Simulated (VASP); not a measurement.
The system is Ga2PN.

```xyz
8
Lattice="3.2023 0.0000 0.0000 -1.6012 2.7733 0.0000 0.0000 0.0000 13.3035" Properties=species:S:1:pos:R:3 pbc="T T T"
Ga    0.0000    1.8489    7.7166
Ga    1.6012    0.9244    5.5869
Ga    1.6012    0.9244    1.0649
Ga    0.0000    1.8489   12.2386
P     0.0000    1.8489    3.3259
P     1.6012    0.9244    9.9776
N     0.0000    0.0000    6.6518
N     0.0000    0.0000    0.0000
```

The cell was built by a generator and needn't be a form met in nature.

| Property | Result |
| --- | --- |
| Program | VASP 6.6.1 |
| Task | relaxation of cell and atoms |
| Functional | PBE |
| Potentials or basis | VASP PAW PBE potentials, release 64 (Ga_d, P, N) |
| Cutoff | 520 eV |
| k mesh | 5 × 5 × 1 |
| Occupations | gaussian, width 0.15 eV |
| Spin | no spin polarisation |

At the start: pressure 0.6 GPa; volume 14.77 Å³/atom.

Task: How do energy, volume and symmetry change on relaxing?

Result: Over 13 steps the energy falls by 246.9 meV/atom and the volume is 13.28 Å³/atom (-10.1 %); space group P6_3/mmc (No. 194, to 0.05 Å).

Step by step:
| step | energy change (eV) | largest force (eV/Å) | pressure (GPa) | volume (Å³) |
| --- | --- | --- | --- | --- |
| 1 | 0.0000 | 3.0141 | 0.64 | 118.15 |
| 2 | -1.1412 | 0.7889 | -6.44 | 119.13 |
| 3 | -1.2336 | 0.1465 | -7.80 | 119.45 |
| 4 | -1.7690 | 0.5227 | 0.86 | 106.82 |
| 5 | -1.8028 | 0.5241 | 2.86 | 104.55 |
| 6 | -1.7606 | 0.7174 | 7.88 | 100.75 |
| 7 | -1.9160 | 0.0990 | 4.80 | 102.76 |
| 8 | -1.9602 | 0.1818 | -1.50 | 108.38 |
| 9 | -1.9737 | 0.0380 | -0.98 | 106.38 |
| 10 | -1.9724 | 0.0355 | 1.08 | 105.89 |
| 11 | -1.9735 | 0.1039 | -0.08 | 106.19 |
| 12 | -1.9736 | 0.0973 | -0.44 | 106.26 |
| 13 | -1.9753 | 0.0215 | 0.36 | 106.23 |

Final structure:
```
CELL_PARAMETERS angstrom
3.21541 0.00000 0.00000
-1.60771 2.78463 0.00000
0.00000 0.00000 11.86474
ATOMIC_POSITIONS crystal
Ga 0.33333 0.66667 0.60229
Ga 0.66667 0.33333 0.39771
Ga 0.66667 0.33333 0.10229
Ga 0.33333 0.66667 0.89771
P 0.33333 0.66667 0.25000
P 0.66667 0.33333 0.75000
N 0.00000 0.00000 0.50000
N 0.00000 0.00000 0.00000
```

Caveat: the k mesh is coarse (spacing up to 0.47 Å⁻¹), so the values aren't converged.

Timing: the PBE cell relaxation behind this (8 atoms in its input) took 75 s (wall time) on 2 MPI ranks of Intel Xeon Platinum 8375C (Ice Lake). Command: `mpirun -np 2 vasp_std > vasp.out`. The host was shared with other jobs.
